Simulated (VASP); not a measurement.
VASP 6.6.1, PBE single-point calculation, Mg$_{2}$Sn (strained antifluorite)

INCAR

```
PREC = Accurate
LWAVE = .FALSE.
ISIF = 2
NSW = 0
LASPH = .TRUE.
NBANDS = 16
NELM = 120
IBRION = -1
LREAL = .FALSE.
LELF = .TRUE.
EDIFF = 1E-7
ISMEAR = -1
ENCUT = 520
GGA = PE
LCHARG = .TRUE.
SIGMA = 0.02
```

KPOINTS

```
KPOINTS created by Atomic Simulation Environment
0
Gamma
6 6 6
0 0 0
```

KPOINTS_OPT

```
special points
7
Reciprocal
0.0000000000 0.0000000000 0.0000000000 1
0.5000000000 0.0000000000 0.5000000000 1
0.6250000000 0.2500000000 0.6250000000 1
0.3750000000 0.3750000000 0.7500000000 1
0.5000000000 0.5000000000 0.5000000000 1
0.5000000000 0.2500000000 0.7500000000 1
0.0000000000 0.5000000000 0.5000000000 1
```

POSCAR

```
Sn Mg
 1.0000000000000000
    -0.0649667324000000    3.3825672553000001    3.3825672553000001
     3.3825672553000001   -0.0649667324000000    3.3825672553000001
     3.3825672553000001    3.3825672553000001   -0.0649667324000000
 Sn  Mg
   1   2
Cartesian
 -0.0000000000000000 -0.0000000000000000 -0.0000000000000000
  1.6846478095336976  1.6846478095336976  1.6846478095336979
  5.0155199686663021  5.0155199686663021  5.0155199686663030
```

VASP ran with the recommended PBE PAW datasets (18 valence electrons in the cell).

Command

```
mpirun -np 1 vasp_std
```

From OUTCAR

```
k-points           NKPTS =     32   k-points in BZ     NKDIM =     32   number of bands    NBANDS=     16

   NELECT =      18.0000    total number of electrons

   dimension x,y,z NGX =    36 NGY =   36 NGZ =   36
   dimension x,y,z NGXF=    72 NGYF=   72 NGZF=   72

  energy-cutoff  :      520.00
  volume of cell :       79.63
      direct lattice vectors                 reciprocal lattice vectors
    -0.064966732  3.382567255  3.382567255    -0.143624939  0.146437466  0.146437466
     3.382567255 -0.064966732  3.382567255     0.146437466 -0.143624939  0.146437466
     3.382567255  3.382567255 -0.064966732     0.146437466  0.146437466 -0.143624939

 k-points in reciprocal lattice and weights: KPOINTS created by Atomic Simulation Env
   0.00000000  0.00000000  0.00000000       0.005
   0.16666667 -0.00000000 -0.00000000       0.028
   0.33333333  0.00000000  0.00000000       0.028
   0.50000000 -0.00000000  0.00000000       0.014
   0.16666667  0.16666667  0.00000000       0.028
   0.33333333  0.16666667  0.00000000       0.056
   0.50000000  0.16666667 -0.00000000       0.056
  -0.33333333  0.16666667 -0.00000000       0.056
   ...

 E-fermi :   3.9548

 k-point     1 :       0.0000    0.0000    0.0000
  band No.  band energies     occupation
      1     -16.8830      2.00000
      2     -16.8830      2.00000
      3     -16.8816      2.00000
      4     -16.8467      2.00000
      5     -16.8467      2.00000
      6      -4.8971      2.00000
      7       4.0230      0.06414
      8       4.0230      0.06414
      9       4.1766      0.00003
     10       5.2718      0.00000
     11       6.0765      0.00000
     12       6.0765      0.00000
     13       6.4271      0.00000
     14       7.9082      0.00000
     15       9.4787      0.00000
     16       9.4787      0.00000

 k-point     2 :       0.1667   -0.0000   -0.0000
  band No.  band energies     occupation
      1     -16.8828      2.00000
      2     -16.8823      2.00000
      3     -16.8810      2.00000
      4     -16.8468      2.00000
      5     -16.8465      2.00000
      6      -4.6848      2.00000
      7       2.1901      2.00000
      8       3.7448      1.99995
      9       3.8620      1.98087
     10       5.3641      0.00000
     11       6.5157      0.00000
     12       6.7085      0.00000
     13       7.3464      0.00000
     14       8.3922      0.00000
     15       8.5209      0.00000
     16       8.8948      0.00000

 k-point     3 :       0.3333    0.0000    0.0000
  band No.  band energies     occupation
      1     -16.8824      2.00000
      2     -16.8808      2.00000
      3     -16.8797      2.00000
      4     -16.8468      2.00000
      5     -16.8460      2.00000
      6      -4.1270      2.00000
      7       0.2388      2.00000
      8       3.3874      2.00000
      9       3.4763      2.00000
     10       4.8566      0.00000
     11       6.4924      0.00000
     12       6.5896      0.00000
     13       8.3179      0.00000
     14       9.0383      0.00000
     15       9.1333      0.00000
     16       9.7082      0.00000

 k-point     4 :       0.5000   -0.0000    0.0000
  band No.  band energies     occupation
      1     -16.8822      2.00000
      2     -16.8800      2.00000
      3     -16.8790      2.00000
      4     -16.8468      2.00000
      5     -16.8457      2.00000
      6      -3.7061      2.00000
      7      -0.6635      2.00000
      8       3.2559      2.00000
      9       3.3328      2.00000
     10       4.6764      0.00000
     11       6.2709      0.00000
     12       6.3687      0.00000
     13       8.0245      0.00000
     14      10.6085      0.00000
     15      10.8133      0.00000
     16      11.5483      0.00000

 k-point     5 :       0.1667    0.1667    0.0000
  band No.  band energies     occupation
      1     -16.8834      2.00000
      2     -16.8815      2.00000
      3     -16.8805      2.00000
      4     -16.8471      2.00000
      5     -16.8460      2.00000
      6      -4.6084      2.00000
      7       2.4314      2.00000
      8       3.1578      2.00000
      9       3.3017      2.00000
     10       5.1666      0.00000
     11       6.4487      0.00000
     12       7.3891      0.00000
     13       7.4392      0.00000
     14       7.8342      0.00000
     15       9.5066      0.00000
     16       9.7762      0.00000

 k-point     6 :       0.3333    0.1667    0.0000
  band No.  band energies     occupation
      1     -16.8833      2.00000
      2     -16.8803      2.00000
      3     -16.8791      2.00000
      4     -16.8474      2.00000
      5     -16.8454      2.00000
      6      -4.1526      2.00000
      7       0.8466      2.00000
      8       2.5610      2.00000
      9       2.9102      2.00000
     10       5.2658      0.00000
     11       6.2949      0.00000
     12       7.0039      0.00000
     13       7.7782      0.00000
     14       9.8172      0.00000
     15       9.8478      0.00000
     16      10.3567      0.00000

 k-point     7 :       0.5000    0.1667   -0.0000
  band No.  band energies     occupation
      1     -16.8822      2.00000
      2     -16.8800      2.00000
      3     -16.8784      2.00000
      4     -16.8472      2.00000
      5     -16.8454      2.00000
      6      -3.6155      2.00000
      7      -0.3669      2.00000
      8       1.9597      2.00000
      9       2.8858      2.00000
     10       5.1992      0.00000
     11       6.6685      0.00000
     12       7.2674      0.00000
     13       8.0255      0.00000
     14       9.5349      0.00000
     15      10.7416      0.00000
     16      11.4627      0.00000

 k-point     8 :      -0.3333    0.1667   -0.0000
  band No.  band energies     occupation
      1     -16.8817      2.00000
      2     -16.8804      2.00000
      3     -16.8790      2.00000
      4     -16.8467      2.00000
      5     -16.8460      2.00000
      6      -3.7780      2.00000
      7      -0.0327      2.00000
      8       1.7334      2.00000
      9       3.2407      2.00000
     10       5.4959      0.00000
     11       6.6556      0.00000
     12       7.0712      0.00000
     13       8.6172      0.00000
     14       9.0924      0.00000
     15       9.7959      0.00000
     16      10.5022      0.00000

 k-point     9 :      -0.1667    0.1667    0.0000
  band No.  band energies     occupation
      1     -16.8826      2.00000
      2     -16.8812      2.00000
      3     -16.8801      2.00000
      4     -16.8467      2.00000
      5     -16.8464      2.00000
      6      -4.3549      2.00000
      7       1.3428      2.00000
      8       2.2068      2.00000
      9       3.7755      1.99974
     10       6.0091      0.00000
     11       6.7022      0.00000
     12       6.8635      0.00000
     13       7.5191      0.00000
     14       7.7134      0.00000
     15       9.9833      0.00000
     16      10.0003      0.00000

 k-point    10 :       0.3333    0.3333    0.0000
  band No.  band energies     occupation
      1     -16.8847      2.00000
      2     -16.8785      2.00000
      3     -16.8777      2.00000
      4     -16.8481      2.00000
      5     -16.8446      2.00000
      6      -3.8312      2.00000
      7       0.5772      2.00000
      8       2.2556      2.00000
      9       2.4177      2.00000
     10       4.1857      0.00002
     11       4.8893      0.00000
     12       9.3847      0.00000
     13       9.4123      0.00000
     14      10.2486      0.00000
     15      10.6438      0.00000
     16      12.0388      0.00000

 k-point    11 :       0.5000    0.3333    0.0000
  band No.  band energies     occupation
      1     -16.8842      2.00000
      2     -16.8781      2.00000
      3     -16.8770      2.00000
      4     -16.8481      2.00000
      5     -16.8444      2.00000
      6      -3.3701      2.00000
      7      -0.0857      2.00000
      8       1.2360      2.00000
      9       2.3190      2.00000
     10       4.4611      0.00000
     11       5.4226      0.00000
     12       9.0237      0.00000
     13       9.3817      0.00000
     14      10.9313      0.00000
     15      11.5299      0.00000
     16      12.2393      0.00000

 k-point    12 :      -0.3333    0.3333    0.0000
  band No.  band energies     occupation
      1     -16.8822      2.00000
      2     -16.8796      2.00000
      3     -16.8777      2.00000
      4     -16.8474      2.00000
      5     -16.8452      2.00000
      6      -3.3450      2.00000
      7       0.2562      2.00000
      8       0.2886      2.00000
      9       2.6414      2.00000
     10       4.8100      0.00000
     11       7.6724      0.00000
     12       8.5283      0.00000
     13       8.7181      0.00000
     14       9.0375      0.00000
     15       9.1276      0.00000
     16      12.0468      0.00000

 ...

  Total       -0.1889417     -0.1889417     -0.1889417      0.2846456      0.2846456      0.2846456
  in kB       -3.8013301     -3.8013301     -3.8013301      5.7268025      5.7268025      5.7268025
  external PRESSURE =      -3.8013301 kB  Pullay stress =       0.0000000 kB

 POSITION                                       TOTAL-FORCE (eV/Angst)
 -----------------------------------------------------------------------------------
      0.00000      0.00000      0.00000         0.000000      0.000000      0.000000
      1.68465      1.68465      1.68465         0.005024      0.005024      0.005024
      5.01552      5.01552      5.01552        -0.005024     -0.005024     -0.005024
 -----------------------------------------------------------------------------------
    total drift:                                0.000000      0.000000      0.000000

  FREE ENERGIE OF THE ION-ELECTRON SYSTEM (eV)
  ---------------------------------------------------
  free  energy   TOTEN  =        -7.3982019043 eV

  energy  without entropy=       -7.3980794524  energy(sigma->0) =       -7.39814068
```

- gap between bands v and c: -0.35 eV (bands overlap: a metal)
- least direct gap: 1.10 eV
- pressure: -0.4 GPa

Band v is the last that the valence electrons fill when counted band by band, and c is the next.

The run took about 42 s on one core of a shared host (Intel Xeon Platinum 8488C) and held 0.23 GiB at most.
